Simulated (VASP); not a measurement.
# Settings for SnS₂: layer in an electric field

SnS₂, sheet, 3 atoms in the cell. RevPBE; PAW potentials S, Sn_d (PBE set). VASP 6.6.1.

Wanted: polarisability along the normal within 2 %.

Crystal: single layer, 1T (octahedral); In-plane mesh in multiples of three: yes; Starting cell: layer relaxed first with the same functional; Layers: 1.

POSCAR of the starting run:
```
SnS2
1.0
    3.7259005320      0.0000000000      0.0000000000
   -1.8629502660      3.2267245127      0.0000000000
    0.0000000000      0.0000000000     16.9590472092
S Sn
2 1
Direct
    0.0000000000      0.0000000000      0.4127590373
    0.3333333334      0.6666666666      0.5872409627
    0.6666666667      0.3333333333      0.5000000109
```

The series start from field step (eV/A): 0.05; vacuum (Å): 14; Cutoff ENCUT (eV): 340; k spacing (1/Å): 0.25; PREC: Accurate; ALGO: Normal. Each series keeps the choices made before it, and each single choice may use up half of a tolerance. Times cover all steps of a run.

## Field step (eV/A)

| Field step (eV/A) | Polarisability along the normal (Å³ per cell) | Time (s) |
|---|---|---|
| 0.3 | 4.542 | 30 |
| 0.1 | 4.54 | 29 |
| 0.05 | 4.54 | 28 |
| 0.02 (reference) | 4.538 | 30 |

Chosen: 0.3, the loosest value from which every tighter one stays within half of the tolerance.

## Vacuum (Å)

| Vacuum (Å) | Polarisability along the normal (Å³ per cell) | Time (s) |
|---|---|---|
| 8 | 4.524 | 15 |
| 11 | 4.54 | 21 |
| 14 | 4.542 | 30 |
| 24 (reference) | 4.541 | 62 |

Chosen: 8.

## Cutoff ENCUT (eV)

| Cutoff ENCUT (eV) | Polarisability along the normal (Å³ per cell) | Time (s) |
|---|---|---|
| 260 | 4.523 | 11 |
| 300 | 4.524 | 14 |
| 340 | 4.524 | 15 |
| 470 (reference) | 4.524 | 25 |

Chosen: 260.

## k spacing (1/Å)

| k spacing (1/Å) | Polarisability along the normal (Å³ per cell) | Time (s) |
|---|---|---|
| 0.7 | 4.532 | 6.4 |
| 0.45 | 4.524 | 9.5 |
| 0.25 | 4.523 | 11 |
| 0.16 (reference) | 4.523 | 16 |

Chosen: 0.7.

## PREC

| PREC | Polarisability along the normal (Å³ per cell) | Time (s) |
|---|---|---|
| Accurate | 4.532 | 6.4 |
| Normal | 4.531 | 5.2 |

Chosen: Accurate; no other choice that stays within half of the tolerance saves 30 % of the time.

## ALGO

| ALGO | Polarisability along the normal (Å³ per cell) | Time (s) |
|---|---|---|
| Normal | 4.532 | 6.4 |
| Fast | 4.533 | 6.1 |
| All | 4.533 | 10 |

Chosen: Normal.

## All choices together

| Input | Polarisability along the normal (Å³ per cell) | Time (s) |
|---|---|---|
| chosen settings | 4.532 | 6.4 |
| reference settings throughout | 4.546 | 188 |

The tolerance is met.

## The input

INCAR.step1:
```
SYSTEM = SnS2
  PREC = Accurate
  ENCUT = 260
  EDIFF = 1E-7
  ISMEAR = 0
  SIGMA = 0.02
  LREAL = .FALSE.
  LASPH = .TRUE.
  ALGO = Normal
  NELM = 150
  LWAVE = .FALSE.
  LCHARG = .FALSE.
  GGA = RE
  LDIPOL = .TRUE.
  IDIPOL = 3
  DIPOL = 0.5 0.5 0.5
  AMIN = 0.01
  EFIELD = -0.3
```

INCAR.step2, as INCAR.step1 but for:
```
- EFIELD = -0.3
```

INCAR.step3 changes the same tag again: EFIELD = 0.3.

KPOINTS:
```
Automatic mesh
0
Gamma
  3 3 1
  0 0 0
```

POSCAR:
```
SnS2
1.0
    3.7259005320      0.0000000000      0.0000000000
   -1.8629502660      3.2267245127      0.0000000000
    0.0000000000      0.0000000000     10.9590472092
S Sn
2 1
Direct
    0.0000000000      0.0000000000      0.3649952340
    0.3333333334      0.6666666666      0.6350047660
    0.6666666667      0.3333333333      0.5000000169
```

Commands (each step's output is kept before the next begins):
```
cat potpaw_PBE.64/S/POTCAR potpaw_PBE.64/Sn_d/POTCAR > POTCAR
cp INCAR.step1 INCAR
mpirun -np 4 vasp_std > vasp.out
rm WAVECAR CHG
cp INCAR.step2 INCAR
mpirun -np 4 vasp_std > vasp.out
rm WAVECAR CHG
cp INCAR.step3 INCAR
mpirun -np 4 vasp_std > vasp.out
```

Limits: The ions are held, so this is the electronic part of the response.

The chosen input took VASP 6.6.1 6.4 s on 4 cores (Intel Xeon 6975P-C (Granite Rapids)), a shared host.
